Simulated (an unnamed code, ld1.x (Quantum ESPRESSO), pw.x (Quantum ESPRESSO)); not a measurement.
## From atom to crystal: PAW potential for K

ld1.x (Quantum ESPRESSO) 7.5 input, shortened:

```
&input
   title='K', zed=19., rel=1, dft='PW', iswitch=3,
   config='[Ar] 3d-2 4s1 4p0'
 /
 &inputp
   pseudotype=3, lpaw=.true., tm=.true., lloc=2,
   nlcc=.false.,
   which_augfun='BG', rmatch_augfun=2.15
 /
5
3S  1  0   2.00   0.00  2.10  2.65  0.0
4S  2  0   1.00   0.00  2.10  2.65  0.0
3P  2  1   6.00   0.00  2.25  2.45  0.0
4P  3  1   0.00   0.00  2.25  2.45  0.0
3D  3  2  -2.00   0.05  2.80  2.80  0.0
 &test
   configts(1)='3s2 3p6 4s1 4p0'
 /
```

Crystal test: diamond K in pw.x 7.5, no spin, 8³ k-points, Fermi–Dirac smearing 0.01 Ry, cutoffs 40/320 Ry. The reference is all-electron LAPW (unnamed code) with the same functional, mesh and smearing; V0 and B0 come from Birch–Murnaghan fits to the pressures at five volumes. Errors are pseudo minus all-electron; Δ is the rms difference of the E(V) curves that follow from these fits, minima aligned, over ±6 % about the mean V0. Mesh and smearing are coarse, so the numbers serve the comparison and aren't converged zero-temperature values; the lattice is a test structure that the element need not adopt.

All-electron: a0 = 9.160 Å (V0 = 96.07 Å³/atom), B0 = 1.5 GPa.

Task: How far does the potential miss the all-electron equation of state?

Result: mean pressure error (GPa): -0.00; a0 (Å): 9.155; a0 error (%): -0.05; B0 error (%): -0.9; Δ (meV/atom): 0.1. Atomic configuration tests: test run stopped at test 4 of 7 (negative rho).

| V (Å³/atom) | P all-electron (GPa) | P pseudo (GPa) |
| --- | --- | --- |
| 91.411 | 0.08 | 0.08 |
| 93.816 | 0.04 | 0.03 |
| 96.222 | -0.00 | -0.01 |
| 98.628 | -0.04 | -0.04 |
| 101.033 | -0.07 | -0.07 |

Task: At the middle volume, how do free energy and pressure move when the wave cutoff is lowered (ecutrho held at 320 Ry)?

Result:

```json
{"cutoff (Ry)": "18", "shift of F (meV/atom)": "+28.0", "shift of P (GPa)": "-0.12"}
{"cutoff (Ry)": "24", "shift of F (meV/atom)": "+3.7", "shift of P (GPa)": "-0.02"}
{"cutoff (Ry)": "32", "shift of F (meV/atom)": "+1.6", "shift of P (GPa)": "-0.01"}
```

Input at the middle volume:

```
&control
  calculation='scf', prefix='x', pseudo_dir='./', outdir='./tmp', tstress=.true., disk_io='low'
/
&system
  ibrav=0, nat=2, ntyp=1, ecutwfc=40, ecutrho=320, nbnd=17,
  occupations='smearing', smearing='fd', degauss=0.01
/
&electrons
  conv_thr=1e-09, mixing_beta=0.4, electron_maxstep=70
/
ATOMIC_SPECIES
K 1.0 K.UPF
CELL_PARAMETERS angstrom
  0.00000000 4.58238379 4.58238379
  4.58238379 0.00000000 4.58238379
  4.58238379 4.58238379 0.00000000
ATOMIC_POSITIONS crystal
K 0.0000 0.0000 0.0000
K 0.2500 0.2500 0.2500
K_POINTS automatic
8 8 8 0 0 0
```

```bash
pw.x < K.scf.in > K.scf.out
```

Lines of the output:

```
Message from routine setup:
     using ibrav=0 with symmetry is DISCOURAGED, use correct ibrav instead
     lattice parameter (alat)  =      12.2463  a.u.
     unit-cell volume          =    1298.6765 (a.u.)^3
     number of electrons       =        18.00
     number of Kohn-Sham states=           17
     kinetic-energy cutoff     =      40.0000  Ry
     charge density cutoff     =     320.0000  Ry
     scf convergence threshold =      1.0E-09
     Exchange-correlation= SLA  PW   NOGX NOGC
     number of k points=    29  Fermi-Dirac smearing, width (Ry)=  0.0100
     iteration #  1     ecut=    40.00 Ry     beta= 0.40
     total energy              =    -219.71141201 Ry
     estimated scf accuracy    <       0.00424608 Ry
     iteration #  2     ecut=    40.00 Ry     beta= 0.40
     total energy              =    -219.71110612 Ry
     estimated scf accuracy    <       0.00124625 Ry
     iteration #  3     ecut=    40.00 Ry     beta= 0.40
     total energy              =    -219.71119281 Ry
     estimated scf accuracy    <       0.00000523 Ry
     iteration #  4     ecut=    40.00 Ry     beta= 0.40
     total energy              =    -219.71120588 Ry
     estimated scf accuracy    <       0.00000282 Ry
     iteration #  5     ecut=    40.00 Ry     beta= 0.40
     total energy              =    -219.71120628 Ry
     estimated scf accuracy    <       0.00000064 Ry
     iteration #  6     ecut=    40.00 Ry     beta= 0.40
     total energy              =    -219.71120677 Ry
     estimated scf accuracy    <       0.00000726 Ry
     iteration #  7     ecut=    40.00 Ry     beta= 0.40
     total energy              =    -219.71120642 Ry
     estimated scf accuracy    <       0.00000350 Ry
     iteration #  8     ecut=    40.00 Ry     beta= 0.40
     total energy              =    -219.71120631 Ry
     estimated scf accuracy    <       0.00001461 Ry
     iteration #  9     ecut=    40.00 Ry     beta= 0.40
     total energy              =    -219.71120649 Ry
     estimated scf accuracy    <       0.00000081 Ry
     iteration # 10     ecut=    40.00 Ry     beta= 0.40
     total energy              =    -219.71120653 Ry
     estimated scf accuracy    <       0.00000173 Ry
     iteration # 11     ecut=    40.00 Ry     beta= 0.40
     total energy              =    -219.71120661 Ry
     estimated scf accuracy    <       0.00000003 Ry
     iteration # 12     ecut=    40.00 Ry     beta= 0.40
     total energy              =    -219.71120664 Ry
     estimated scf accuracy    <          3.5E-09 Ry
     iteration # 13     ecut=    40.00 Ry     beta= 0.40
     total energy              =    -219.71120664 Ry
     estimated scf accuracy    <       0.00000001 Ry
     iteration # 14     ecut=    40.00 Ry     beta= 0.40
     total energy              =    -219.71120664 Ry
     estimated scf accuracy    <       0.00000001 Ry
     iteration # 15     ecut=    40.00 Ry     beta= 0.40
     total energy              =    -219.71120664 Ry
     estimated scf accuracy    <       0.00000002 Ry
     iteration # 16     ecut=    40.00 Ry     beta= 0.40
     total energy              =    -219.71120663 Ry
     estimated scf accuracy    <       0.00000003 Ry
     iteration # 17     ecut=    40.00 Ry     beta= 0.40
     the Fermi energy is     0.4726 ev
!    total energy              =    -219.71120663 Ry
     estimated scf accuracy    <          2.8E-10 Ry
     smearing contrib. (-TS)   =      -0.00677790 Ry
     The total energy is F=E-TS. E is the sum of the following terms:
     one-electron contribution =     -87.34874661 Ry
     hartree contribution      =      63.83060397 Ry
     xc contribution           =     -20.50604310 Ry
     ewald contribution        =     -50.38779869 Ry
     one-center paw contrib.   =    -125.29244430 Ry
     convergence has been achieved in  17 iterations
          total   stress  (Ry/bohr**3)                   (kbar)     P=       -0.05
```

The run at the middle volume (29 k-points, 17 iterations) took about 2.1 min on one core of a shared host (Neoverse-V1, 32 threads, 247 GiB, load 32).
